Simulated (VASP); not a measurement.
# CdTe: convergence, band gap

CdTe, F-43m (no. 216), 2 atoms in the cell. MBJ (alpha 0.488, beta 0.5, e 1); PAW potentials Te, Cd (PBE set). VASP 6.6.1.

Wanted: smallest gap over path and mesh within 0.02 eV; direct gap, path and mesh within 0.02 eV.

POSCAR:
```
CdTe
1.0
    0.0000000000      3.2050000000      3.2050000000
    3.2050000000      0.0000000000      3.2050000000
    3.2050000000      3.2050000000      0.0000000000
Te Cd
1 1
Direct
    0.7500000000      0.7500000000      0.7500000000
    0.0000000000      0.0000000000      0.0000000000
```

The series start from ENCUT (eV): 520; k mesh: 6 x 6 x 6; PREC: Accurate; LASPH: yes; EDIFF (eV): 1e-6; mixing and start: Broyden, LMIXTAU. Each series keeps the choices made before it, and each single choice may use up half of a tolerance. Times cover all steps of a run.

## ENCUT (eV)

| ENCUT (eV) | Smallest gap over path and mesh (eV) | Direct gap, path and mesh (eV) | Time (s) |
|---|---|---|---|
| 300 | 1.917 | 1.917 | 31 |
| 350 | 1.915 | 1.915 | 28 |
| 400 | 1.910 | 1.910 | 32 |
| 450 | 1.909 | 1.909 | 35 |
| 520 | 1.908 | 1.908 | 54 |
| 600 | 1.907 | 1.907 | 45 |
| 700 | 1.906 | 1.906 | 67 |
| 800 (reference) | 1.906 | 1.906 | 85 |

Chosen: 350, the loosest value from which every tighter one stays within half of the tolerance.

## k mesh

| k mesh | Smallest gap over path and mesh (eV) | Direct gap, path and mesh (eV) | Time (s) |
|---|---|---|---|
| 4 x 4 x 4 | 1.937 | 1.937 | 29 |
| 6 x 6 x 6 | 1.915 | 1.915 | 28 |
| 8 x 8 x 8 (reference) | 1.912 | 1.912 | 33 |

Chosen: 6 x 6 x 6.

## PREC

| PREC | Smallest gap over path and mesh (eV) | Direct gap, path and mesh (eV) | Time (s) |
|---|---|---|---|
| Low | 2.046 | 2.046 | 22 |
| Normal | 1.921 | 1.921 | 19 |
| Accurate (reference) | 1.915 | 1.915 | 28 |

Chosen: Normal.

## LASPH

| LASPH | Smallest gap over path and mesh (eV) | Direct gap, path and mesh (eV) | Time (s) |
|---|---|---|---|
| no | 1.919 | 1.919 | 12 |
| yes (reference) | 1.921 | 1.921 | 19 |

Chosen: no.

## EDIFF (eV)

| EDIFF (eV) | Smallest gap over path and mesh (eV) | Direct gap, path and mesh (eV) | Time (s) |
|---|---|---|---|
| 0.001 | 1.919 | 1.919 | 9.5 |
| 0.0001 | 1.919 | 1.919 | 10 |
| 1e-5 | 1.919 | 1.919 | 11 |
| 1e-6 | 1.919 | 1.919 | 12 |
| 1e-7 (reference) | 1.919 | 1.919 | 14 |

Chosen: 0.001.

## Mixing and start

| Mixing and start | Smallest gap over path and mesh (eV) | Direct gap, path and mesh (eV) | Time (s) |
|---|---|---|---|
| Broyden, LMIXTAU | 1.919 | 1.919 | 9.5 |
| LMIXTAU off | 1.921 | 1.921 | 8.6 |
| IMIX 1, AMIX 0.2 | 1.915 | 1.915 | 13 |
| IMIX 1, AMIX 0.4 | 1.917 | 1.917 | 11 |
| AMIX 0.2 | 1.919 | 1.920 | 11 |
| ALGO Fast | 1.895 | 1.895 | 10 |

Chosen: Broyden, LMIXTAU; no other choice that stays within half of the tolerance saves 30 % of the time.

## All choices together

| Input | Smallest gap over path and mesh (eV) | Direct gap, path and mesh (eV) | Time (s) |
|---|---|---|---|
| program defaults, coarse mesh (naive) | 2.020 | 2.020 | 5.3 |
| chosen settings | 1.919 | 1.919 | 9.5 |
| reference settings throughout | 1.903 | 1.903 | 136 |

The tolerance is met.

## The input

INCAR.step1:
```
SYSTEM = CdTe
  PREC = Normal
  ENCUT = 350
  EDIFF = 1E-5
  ISMEAR = 0
  SIGMA = 0.02
  LREAL = .False.
  LASPH = .True.
  GGA_COMPAT = .False.
  ALGO = Normal
  NELM = 150
  ISIF = 2
  LWAVE = .True.
  LCHARG = .False.
  GGA = PE
  NBANDS = 16
  KPAR = 4
```

INCAR.step2:
```
SYSTEM = CdTe
  PREC = Normal
  ENCUT = 350
  EDIFF = 0.001
  ISMEAR = 0
  SIGMA = 0.02
  LREAL = .False.
  LASPH = .False.
  GGA_COMPAT = .False.
  ALGO = Normal
  NELM = 300
  ISIF = 0
  LWAVE = .False.
  LCHARG = .False.
  ISTART = 1
  METAGGA = MBJ
  CMBJA = 0.488
  CMBJB = 0.5
  CMBJE = 1.0
  NBANDS = 16
  LMIXTAU = .True.
  KPAR = 4
```

KPOINTS:
```
Automatic mesh
0
Gamma
  6 6 6
  0 0 0
```

KPOINTS_OPT:
```
path GXWKGLUWLK,UX
4
line-mode
reciprocal
 0.0000000000  0.0000000000  0.0000000000  G
 0.5000000000  0.0000000000  0.5000000000  X

 0.5000000000  0.0000000000  0.5000000000  X
 0.5000000000  0.2500000000  0.7500000000  W

 0.5000000000  0.2500000000  0.7500000000  W
 0.3750000000  0.3750000000  0.7500000000  K

 0.3750000000  0.3750000000  0.7500000000  K
 0.0000000000  0.0000000000  0.0000000000  G

 0.0000000000  0.0000000000  0.0000000000  G
 0.5000000000  0.5000000000  0.5000000000  L

 0.5000000000  0.5000000000  0.5000000000  L
 0.6250000000  0.2500000000  0.6250000000  U

 0.6250000000  0.2500000000  0.6250000000  U
 0.5000000000  0.2500000000  0.7500000000  W

 0.5000000000  0.2500000000  0.7500000000  W
 0.5000000000  0.5000000000  0.5000000000  L

 0.5000000000  0.5000000000  0.5000000000  L
 0.3750000000  0.3750000000  0.7500000000  K

 0.6250000000  0.2500000000  0.6250000000  U
 0.5000000000  0.0000000000  0.5000000000  X
```

Commands (each step's output is kept before the next begins):
```
cat potpaw_PBE.64/Te/POTCAR potpaw_PBE.64/Cd/POTCAR > POTCAR
cp INCAR.step1 INCAR
mpirun -np 4 vasp_std > vasp.out
cp INCAR.step2 INCAR
mpirun -np 4 vasp_std > vasp.out
```

Limits: Spin-orbit coupling is left out, and with elements this heavy it changes the gap; with a threshold this loose another algorithm can end at slightly other gaps.

The chosen input took VASP 6.6.1 9.5 s on 4 cores (Intel Xeon 6975P-C (Granite Rapids)), a shared host.

## An input that fails: All

It ends without the result that was asked for.

Changes against the starting input:
```
(step 2)
- ALGO = Normal
- NELM = 300
+ ALGO = All
+ NELM = 60
```
